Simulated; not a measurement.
A single-point run of the program (plane waves, PAW) on a free-standing Janus 2H monolayer of WSSe, with the lines that name the functional removed. The cell was relaxed with r2SCAN and then strained (in-plane biaxial -1.0 %), with the atoms relaxed again with r2SCAN; k points keep the names of the unstrained zone.

```
W S Se
1.0
     3.21425    0.00000    0.00000
    -1.60712    2.78362    0.00000
     0.00000    0.00000   31.03517
W S Se
1 1 1
Cartesian
  0.0000 1.8557 9.0565
  1.6071 0.9279 10.5934
  1.6071 0.9279 7.3502
```
Two periodic directions, a and b.

```
Crystal: 3 atoms, lattice volume = 277.680 Å³
Basis set: ecut = 420 eV, 5503 PW (Γ)
Bands: 22, of which v1, the nominal top of the filled ones, is band 18 counted from 1 (17 counted from 0)
Symmetry: 6 space group operations
Space group: P3m1 (ITA 156)
k-points: 19 of 144 (time reversal used)
preconditioner: auto → Resta (q_TF=auto, 1.941 Å⁻¹)  ε∞=2.2  [insulator: Δε(μ)=1.834 eV  σ=0.020 eV  ℏωp=9.5 eV]
SCF 1 converged in 9 iterations: F = -16757.999718 eV  dr2 = 8.41e-8
SCF converged after 9 iterations
Free energy (F): -16757.999718 eV
Fermi energy:    -4.503210 eV
--- Per-component energies (eV) ---
  E_band       = -1142.344066
  E_kinetic    = 678.541718
  E_local      = -85385.646873
  E_nonlocal   = -566.418077
  E_hartree    = 42234.330017
  E_xc         = -469.515580
  E_vxc        = -426.101059
  E_paw        = -11074.267202
  E_vpaw       = 88.637734
  E_ewald      = 37824.976940
--- Forces (eV/Å), atoms counted from 1 ---
  atom   1  W       0.00000      0.00000      0.09446
  atom   2  S       0.00000      0.00000      0.27418
  atom   3  Se      0.00000      0.00000    -0.36858
--- 2D stress c σ (N/m, compression-positive) ---
        2.660631       0.000000       0.000000
        0.000000       2.660631       0.000000
        0.000000       0.000000       0.000000
  P = ½ c Tr σ = 2.6606 N/m
--- Band table (eV; the first three rows and the last of 19) ---
  k-point 0: bands = […, -8.0892, -8.0892, -7.6979, -6.6429, -6.6429, -5.5423, -2.4006, -2.4006, -2.1298, -2.1298]
  k-point 1: bands = […, -8.4316, -8.0038, -7.8541, -6.7998, -6.6631, -5.5780, -2.5878, -2.5105, -2.3408, -2.1166]
  k-point 2: bands = […, -9.1316, -8.3851, -7.8495, -7.0733, -6.8235, -5.7962, -3.1686, -2.5858, -2.5643, -1.7003]
  k-point 18: bands = […, -10.7575, -9.8747, -9.2185, -8.7101, -7.7696, -5.4019, -3.5849, -2.2977, -1.5270, 0.0073]
```

The file bands.tsv (bands near the Fermi energy, numbered from 0, rounded):
```tsv
# k_distance	band_13	band_14	band_15	band_16	band_17	band_18	band_19	band_20	band_21
# fermi_ev = -4.503210
# [0, 0, 0] at k_distance = 0.000000
# [0.5, 0, 0] at k_distance = 1.128599
# [0.3333333333, 0.3333333333, 0] at k_distance = 1.780196
# levels_relative_to = fermi_ev
0.000	-3.586	-3.195	-2.140	-2.140	-1.039	2.103	2.103	2.373	2.373
1.129	-5.201	-4.125	-3.078	-1.864	-1.830	1.866	2.168	3.016	3.780
1.780	-5.372	-4.715	-4.207	-3.266	-0.899	0.918	2.205	2.976	4.510
```
In order the rows are Γ, M, K.

**Question.** Which functional gave these numbers?
A. PBE
B. r2SCANh
C. LDA
D. r2SCAN

**Answer.** A. PBE. There is no exchange loop, so no exact exchange. PBE gives a direct gap of 1.82 eV at K. The log narrows the family; the member has to be judged from the numbers.

Command: `dft run input.yaml --threads 4 --pin off --max-ram 5529MiB --backend cpu --events-out ev --progress --plain --runs-dir out`. Wall time 8.2 s on 4 threads of Intel(R) Xeon(R) Processor @ 2.50GHz (Skylake/Cascade Lake) (shared host), load about 0.9 per core; peak host memory 0.63 GiB.

(Calculated; spin-unpolarised; the phase may be known or hypothetical.)

No spin-orbit coupling is included; it can move band edges with weight on the heavy atoms by tenths of an eV.
